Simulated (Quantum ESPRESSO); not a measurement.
Write the native input for Quantum ESPRESSO 7.5 that does the following.

| Quantity | Value |
| --- | --- |
| Task | single point |
| Functional | PBE |
| Potentials or basis | SSSP 1.3 efficiency PBE |
| Cutoff | 748 eV |
| Density cutoff | 5987 eV |
| k mesh | 8 × 8 × 8 |
| Occupations | fermi-dirac, width 0.05 eV |
| Spin | no spin polarisation |
| Mixing beta | 0.5 |
| Most SCF iterations | 120 |
| SCF threshold | 4e-10 Ry |

Crystal: TiP.

```
Ti P
1.0
     0.00000    2.77530    2.77530
     2.77530    0.00000    2.77530
     2.77530    2.77530    0.00000
Ti P
1 1
Direct
  0.50765 0.51375 0.49356
  0.24512 0.24574 0.26467
```

The cell was built by a generator and needn't be a form met in nature.

The cell isn't the ideal one: atoms moved at random, drawn with an rms of 0.05 Å.

The input as run:

pw.in

```
&CONTROL
  calculation = 'scf'
  prefix = 'pwscf'
  outdir = './tmp'
  pseudo_dir = './pseudo'
  tprnfor = .true.
  tstress = .true.
  disk_io = 'nowf'
/
&SYSTEM
  ibrav = 0
  nat = 2
  ntyp = 2
  ecutwfc = 55
  ecutrho = 440
  nbnd = 15
  occupations = 'smearing'
  smearing = 'fd'
  degauss = 0.00367493
/
&ELECTRONS
  conv_thr = 4d-10
  electron_maxstep = 120
  mixing_beta = 0.5
/
ATOMIC_SPECIES
Ti    47.8670 ti_pbe_v1.4.uspp.F.UPF
P     30.9738 P.pbe-n-rrkjus_psl.1.0.0.UPF
CELL_PARAMETERS angstrom
   0.0000000000    2.7753000000    2.7753000000
   2.7753000000    0.0000000000    2.7753000000
   2.7753000000    2.7753000000    0.0000000000
ATOMIC_POSITIONS crystal
Ti     0.5076550000    0.5137530000    0.4935570000
P      0.2451220000    0.2457430000    0.2646700000
K_POINTS automatic
8 8 8 0 0 0
```

Potentials or basis: SSSP 1.3 efficiency PBE.

Command:

```console
$ OMP_NUM_THREADS=1 pw.x -in pw.in > pw.out
```

It gave:

```json
{
 "Pressure": "0.4 GPa",
 "Largest force": "0.805 eV/Å",
 "Band gap on the k mesh": "none (metal or under the smearing width)"
}
```

Wall time 2.7 min on 1 thread of AMD EPYC (Zen 3) (shared host), peak memory 0.31 GiB.
